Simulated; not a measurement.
# CuNi2O3: competing structures

Level of theory: DFT PBE, scalar-relativistic, plane waves, PAW. All cells share a 420 eV cutoff and Γ-centred k meshes spaced at most about 0.3 Å⁻¹ (about 0.25 or finer for metals, 2π included). Spin is collinear in cells that carry moments; the others ran without spin or lost their moments.

The zero of energy is the elements' standard structures at the same level (O₂ as a molecule); no fitted shifts are applied.

These are static total energies at zero pressure. Larger cells and other orderings weren't all tried, so the list isn't exhaustive. In such compounds of Cu and Ni a zero gap at this level may well be an artefact, since no Hubbard U is applied. In P-3m1 an odd number of electrons in the primitive cell allows no gap without spin; a larger cell or a magnetic state could open one. Another magnetic order may lie lower.

Invented guesses were relaxed alike, and ends that match in structure, energy and magnetic state were merged. ΔE counts from the first row. Coordination counts O atoms around Cu and Ni (those within 1.25 times the shortest such distance or 1.15 times the sum of covalent radii, 1.27 where that leaves under three; a plus sign parts nearer from farther groups). The ends were matched against large subsets of the Crystallography Open Database and the Materials Project, so a missing match doesn't prove that a structure is unreported.

| # | reached from | type and space group | atoms | Å³/atom | coordination | ΔE (meV/atom) | gap on mesh (eV) | moments | in databases |
| --- | --- | --- | --- | --- | --- | --- | --- | --- | --- |
| 1 | a cell proposed by chemical analogy | Immm (No. 71) | 6 | 9.4 | Cu 6, Ni 6 | 0 | 0.00 | parallel, 1.3 μB, with smaller opposite ones on Cu | no match |
| 2 | a cell proposed by chemical analogy | I4/mmm (No. 139) | 6 | 9.5 | Cu 4+2, Ni 6 | 15 | 0.00 | parallel, 1.4 μB | no match |
| 3 | In3SbTe2 type (P-3m1) | P-3m1 (No. 164) | 6 | 9.3 | Cu 6, Ni 6 | 49 | 0.00 | none | no match |
| 4 | Hf2CuSb3 type (P-4m2) | P-4m2 (No. 115) | 6 | 10.4 | Cu 4, Ni 5 | 77 | 0.00 | parallel, 1.2 μB | no match |

The lowest: Space group Immm (No. 71), orthorhombic, a = 2.990 Å, b = 4.127 Å, c = 9.164 Å. Ni has 6 O at 2.04–2.13 Å; around Cu lie 2 O at 2.06 Å and 4 O at 2.25 Å; O on a site of symmetry mmm is surrounded by 2 Cu at 2.06 Å and 4 Ni at 2.13 Å; O on a site of symmetry mm2 is surrounded by 4 Ni at 2.04–2.07 Å and 2 Cu at 2.25 Å. Its energy over the elements is −0.50 eV/atom. It lies below the elements, which doesn't yet make it stable against other compounds or structures. An observed structure of this formula, if there is one, may be missing.

```
Ni Cu O
1.0
    -1.49521    2.06358    4.58192
     1.49521   -2.06358    4.58192
     1.49521    2.06358   -4.58192
Ni Cu O
2 1 3
Direct
  0.66581 0.66581 0.00000
  0.33419 0.33419 0.00000
  0.00000 0.00000 0.00000
  0.50000 0.00000 0.50000
  0.81700 0.31700 0.50000
  0.18300 0.68300 0.50000
```

The second: Space group I4/mmm (No. 139), tetragonal, a = 2.931 Å, c = 13.207 Å. Cu has 4 O at 2.07 Å and 2 O at 2.34 Å; Ni is surrounded by 5 O at 2.06–2.08 Å and 1 O at 2.21 Å; O on a site of symmetry 4/mmm has 4 Cu at 2.07 Å and 2 Ni at 2.21 Å; around O on a site of symmetry 4mm lie 5 Ni at 2.06–2.08 Å and 1 Cu at 2.34 Å. Counting O atoms around Cu and Ni, the first has Cu 6, Ni 6 and the second has Cu 4+2, Ni 6. Cells relaxed within their symmetry can be saddle points.

```
Cu Ni O
1.0
    -1.46543    1.46543    6.60357
     1.46543   -1.46543    6.60357
     1.46543    1.46543   -6.60357
Cu Ni O
1 2 3
Direct
  0.00000 0.00000 0.00000
  0.66697 0.66697 0.00000
  0.33303 0.33303 0.00000
  0.50000 0.50000 0.00000
  0.17729 0.17729 0.00000
  0.82271 0.82271 0.00000
```

Some candidate types were left out of the draw beforehand, so a known form may be missing.
